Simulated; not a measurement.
Computed with an electronic-structure code, DFT PBE, scalar-relativistic, plane waves, PAW. All cells share a 420 eV cutoff and Γ-centred k meshes spaced about 0.3 Å⁻¹ or finer (0.25 for metals, 2π included). Collinear spin where magnetic atoms keep a moment.

Structures of Li2RuBr3, relaxed with PBE:

A. (ferromagnetic moments up to 2.5 μB)

```cif
data_structure
_symmetry_space_group_name_H-M 'P-3m1'
_symmetry_Int_Tables_number 164
_cell_length_a 3.8145
_cell_length_b 3.8145
_cell_length_c 9.9773
_cell_angle_alpha 90.000
_cell_angle_beta 90.000
_cell_angle_gamma 120.000
_cell_volume 125.73
loop_
_atom_site_label
_atom_site_type_symbol
_atom_site_symmetry_multiplicity
_atom_site_Wyckoff_symbol
_atom_site_fract_x
_atom_site_fract_y
_atom_site_fract_z
_atom_site_occupancy
Li1 Li 2 d 0.66667 0.33333 0.66022 1
Ru1 Ru 1 a 0.00000 0.00000 0.00000 1
Br1 Br 2 d 0.66667 0.33333 0.17663 1
Br2 Br 1 b 0.00000 0.00000 0.50000 1
```

B. (no moments)

```cif
data_structure
_symmetry_space_group_name_H-M 'P3m1'
_symmetry_Int_Tables_number 156
_cell_length_a 3.8703
_cell_length_b 3.8703
_cell_length_c 10.0885
_cell_angle_alpha 90.000
_cell_angle_beta 90.000
_cell_angle_gamma 120.000
_cell_volume 130.87
loop_
_atom_site_label
_atom_site_type_symbol
_atom_site_symmetry_multiplicity
_atom_site_Wyckoff_symbol
_atom_site_fract_x
_atom_site_fract_y
_atom_site_fract_z
_atom_site_occupancy
Li1 Li 1 a 0.00000 0.00000 0.12432 1
Li2 Li 1 a 0.00000 0.00000 0.78758 1
Ru1 Ru 1 a 0.00000 0.00000 0.47758 1
Br1 Br 1 c 0.66667 0.33333 0.57185 1
Br2 Br 1 c 0.66667 0.33333 0.92082 1
Br3 Br 1 b 0.33333 0.66667 0.24647 1
```

With PBE the energies per atom relative to A are: B +10 meV.

**Question.** Does r2SCAN, as single points on these cells at 500 eV, keep the order?

**Answer.** The order stays A < B.

```tsv
cell	group	coarse PBE screen (meV/atom, to 10)	PBE, fine mesh (meV/atom)	r2SCAN at the PBE cell (meV/atom)	r2SCAN pressure (GPa)	gap PBE (eV)	gap r2SCAN (eV)
A	P-3m1	0	0	0	0.3	0.00	0.00
B	P3m1	50	10	111	-0.7	0.00	0.00
```

Energies count from A, gaps are read on the mesh, and pressure is positive in compression.

The k mesh leaves some 4 meV/atom of noise in the energy of each metallic cell. In P3m1 an odd number of electrons in the primitive cell allows no gap without spin; a larger cell or a magnetic state could open one. Cells relaxed within their symmetry can be saddle points.

Wall times with 6 atoms in the input, where recorded: r2SCAN single point (2 runs), 88 s to 4.7 min each; PBE cell relaxation (2 runs), 1.7 to 5.3 min each. They ran on one thread of Arm Neoverse N1. Launch command: `dft run input.yaml --threads 1 --pin off --max-ram 2560MiB --backend cpu --events-out ev --progress --plain --runs-dir out`. Each time covers all that its run computed. The hosts were shared with other jobs. The program was a development build.
